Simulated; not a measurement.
An input:

```yaml
crystal:
  lattice:
    - [5.5276218405, 0.0, 0.0]
    - [0.0, 5.5276218405, 0.0]
    - [0.0, 0.0, 5.5276218405]
  atoms:
    - { symbol: Li, position: [1.0, 0.0, 0.0] }
    - { symbol: Li, position: [0.5, 0.5, 0.5] }
    - { symbol: Li, position: [0.25, 1.0, 0.5] }
    - { symbol: Li, position: [0.75, 1.0, 0.5] }
    - { symbol: Li, position: [0.5, 0.25, 1.0] }
    - { symbol: Li, position: [0.5, 0.75, 1.0] }
    - { symbol: Li, position: [0.0, 0.5, 0.25] }
    - { symbol: Li, position: [0.0, 0.5, 0.75] }
hamiltonian:
  xc: rpbe
  pseudopotentials:
    kind: paw
    paw:
      Li: "pseudopotentials/Li.paw"
basis:
  ecutwfc: 420
  fft_grid_basis: typed
kpoints:
  mp_grid: { grid: [6, 6, 6], shift: [0, 0, 0] }
magnetization:
  spin_polarized: false
scf:
  occupations: { method: fermi_dirac, width: 0.1 }
```

and its output:

```
Engine: dft, x86_64-unknown-linux-gnu
Pseudopotentials: kind: paw
Pseudopotential: Li, paw, valence charge 3, recommended cutoff 420 eV (normal) 
Functional definition: RPBE
  parameter kappa = 0.804
  parameter beta = 0.06672455060314922
  exchange = rpbe_x(kappa = kappa, mu = beta*pi^2/3)
  correlation = pbe_c(beta = beta)
Crystal: 8 atoms, lattice volume = 168.894 Å³
Basis set: ecut = 420 eV, 3287 PW (Γ)
Bands: 20, of which v1, the nominal top of the filled ones, is band 12 counted from 1 (11 counted from 0)
Symmetry: 48 space group operations
Space group: Pm-3n (ITA 223), of the structure as read, at distance tolerance 5.5e-5 Å
k-points: 20 of 216
Non-local potential: Li, projectors of the file, l = 0: 3, l = 1: 2, l = 2: 1
PAW form: soft (Blöchl's): semilocal exchange-correlation on the pseudo side does not see the compensation charge
PAW one-centre angular grid: Li, 110 points (default); XC on 64 Gauss nodes
Initial density: superposition of atomic densities (neutral atoms: chi_scale 0, normalization atom), corrected by the library's trained network
Initial wavefunctions: pseudopotential atomic-orbital guess
Functional: x = rpbe, c = pbe(β = 0.06672455060314922)
SCF iter   1: F=—  HF=-1643.453249 eV  |F-HF|=—  |Δ(HF+E_count)|=         —  Δρ=1.39e-3  dr2=2.40e-3  ethr=1.77e-3  ⟨swp⟩=5.5  Hψ=1839  notcnv=0
SCF iter   2: F=—  HF=-1643.450389 eV  |F-HF|=—  |Δ(HF+E_count)|=   2.86e-3  Δρ=7.34e-4  dr2=9.96e-4  ethr=1.00e-5  ⟨swp⟩=2.0  Hψ=759  notcnv=0
SCF iter   3: F=—  HF=-1643.450001 eV  |F-HF|=—  |Δ(HF+E_count)|=   3.88e-4  Δρ=2.20e-4  dr2=1.61e-4  ethr=4.15e-6  ⟨swp⟩=2.0  Hψ=549  notcnv=0
SCF iter   4: F=—  HF=-1643.450009 eV  |F-HF|=—  |Δ(HF+E_count)|=   8.22e-6  Δρ=2.81e-5  dr2=9.23e-7  ethr=6.71e-7  ⟨swp⟩=1.2  Hψ=420  notcnv=0
SCF iter   5: F=—  HF=-1643.450009 eV  |F-HF|=—  |Δ(HF+E_count)|=   1.56e-7  Δρ=4.96e-6  dr2=6.19e-8  ethr=3.85e-9  ⟨swp⟩=2.8  Hψ=703  notcnv=0
SCF iter   6: F=-1643.450009 eV  HF=-1643.450009 eV  |F-HF|=8.36e-10  |Δ(HF+E_count)|=  2.27e-10  Δρ=9.82e-7  dr2=3.22e-9  ethr=2.58e-10  ⟨swp⟩=1.0  Hψ=967  notcnv=0
SCF 1 converged in 6 iterations: F = -1643.450009 eV  dr2 = 3.22e-9
SCF converged after 6 iterations
Free energy (F): -1643.450009 eV
Harris-Foulkes:  -1643.450009 eV  (|F-HF|=8.36e-10)
Internal energy: -1643.320882 eV  (E = F + TS)
E sigma→0 (E₀):  -1643.385445 eV
Entropy (-TS):   -0.129127 eV (-16.141 meV/atom)
Fermi energy:    0.960327 eV
--- Per-component energies (eV) ---
  E_band       = -736.382425
  E_kinetic    = 168.644163
  E_local      = -1069.517302  (includes V_loc(G=0)·N_el)
  E_nonlocal   = -266.367789
  E_hartree    = 318.087374
  E_xc         = -80.893201
  E_vxc        = -103.308971  (∫ρ·V_xc dr)
  E_paw        = -172.770522  (= ΣΔE_a)
  E_vpaw       = -102.007161  (= ΣTr[D̂ρ^β])
  E_aug_tail   = 0.000095  (compensation charges beyond the density's cutoff)
  E_ewald      = -540.503701
  E_smearing   = -0.129127  (= −TS)
  E_closure    = -0.000000  (closes the sum)
  Σ components = -1643.450009   (vs F -1643.450009, Δ=0.00e0)
```

Command:

```sh
dft run input.yaml --threads 4 --pin off --max-ram 8192MiB --backend cpu --events-out ev --progress --plain --runs-dir out
```

On 4 threads of Intel(R) Xeon(R) Platinum 8259CL CPU @ 2.50GHz (Skylake/Cascade Lake) (shared host) this took about 1.4 s of wall time and 4.5 s of CPU time, with 0.47 GiB at the peak.
